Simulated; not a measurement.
A trial cell of V3Te8Mo, before relaxation:

```
CELL_PARAMETERS angstrom
5.40277 0.00000 0.00000
-2.70139 4.67894 0.00000
0.00000 0.00000 13.29667
ATOMIC_POSITIONS crystal
V 0.83333 0.66667 0.00000
V 0.83333 0.16667 0.00000
V 0.33333 0.16667 0.00000
Te 0.00000 0.00000 0.89786
Te 0.00000 0.50000 0.89786
Te 0.50000 0.00000 0.89786
Te 0.50000 0.50000 0.89786
Te 0.00000 0.00000 0.10214
Te 0.00000 0.50000 0.10214
Te 0.50000 0.00000 0.10214
Te 0.50000 0.50000 0.10214
Mo 0.33333 0.66667 0.00000
```

These are results of an electronic-structure code, DFT PBE, scalar-relativistic, plane waves, PAW, not measurements. Cutoff 420 eV, Gaussian smearing, Γ-centred meshes. Cell and atoms relax first on a coarse mesh and then on a finer one. In between, the cell is made exact in the group found at 0.06 Å. In metals the finer mesh still leaves noise of several meV/atom or more. The steps can't lower the symmetry of their start. Collinear spin, starting moments V 2.0 (×3) μB.

A guess keeps its type if space group and coordination stay and the shape of the cell changes little (axis ratios within about 15 %, angles within 6°); the volume may change.

Problem. Will the relaxed cell still be of the starting type?

Solution. It doesn't keep its type. The symmetry stays P-6m2 (No. 187). The volume per atom grows by 11.8 %, from 28.0 to 31.3 Å³. The shortest distance goes from 2.07 Å (Te–Mo and V–Te) to 2.72 Å (V–Te). The ratio c/a of the conventional cell changes by a factor of 0.48. Counting neighbours within 15 % of an atom's shortest distance, the start has Mo 6, Te 3, V 6 and the end Mo 6, Te 3, V 6. In detail, at the end around V lie 6 Te at 2.72 Å; Te on a site of symmetry 3m has 3 V at 2.72 Å; around Mo lie 6 Te at 2.74 Å; 1 more site not described.

```
CELL_PARAMETERS angstrom
7.15625 0.00000 0.00000
-3.57813 6.19750 0.00000
0.00000 0.00000 8.46966
ATOMIC_POSITIONS crystal
V 0.83284 0.66569 0.00000
V 0.83284 0.16716 0.00000
V 0.33431 0.16716 0.00000
Te 0.00000 0.00000 0.79282
Te 0.99700 0.49850 0.79017
Te 0.50150 0.00300 0.79017
Te 0.50150 0.49850 0.79017
Te 0.00000 0.00000 0.20718
Te 0.99700 0.49850 0.20983
Te 0.50150 0.00300 0.20983
Te 0.50150 0.49850 0.20983
Mo 0.33333 0.66667 0.00000
```

Formation energies are uncorrected and refer to the elements' standard structures at the same level.

Problem. At what energy does it end?

Solution. −0.27 eV/atom. Whether it is stable depends on the other phases of the system, which aren't compared here.

The last run used collinear spin, a 6×6×6 mesh for its 12-atom cell and Gaussian smearing of 0.10 eV. Weakly bound directions are ill-defined at this level, which has no dispersion term. These runs have no spin–orbit coupling, which can matter for Te. The reference form of Te is held partly by dispersion forces, which this level lacks. The magnetic state reached may not be the lowest. A structure relaxed within its symmetry needn't be a true minimum.

Wall times with 12 atoms in the input, where recorded: PBE single point, 30 s; PBE cell relaxation (3 runs), 1.7 to 7.9 min each. They ran on 4 threads of Intel Xeon 6975P-C (Granite Rapids). Launch command: `dft run input.yaml --threads 4 --pin off --max-ram 8192MiB --backend cpu --events-out ev --progress --plain --runs-dir out`. The times give a sense of scale, and aren't a controlled comparison. The hosts were shared, so the times are rough. The program was a development build.
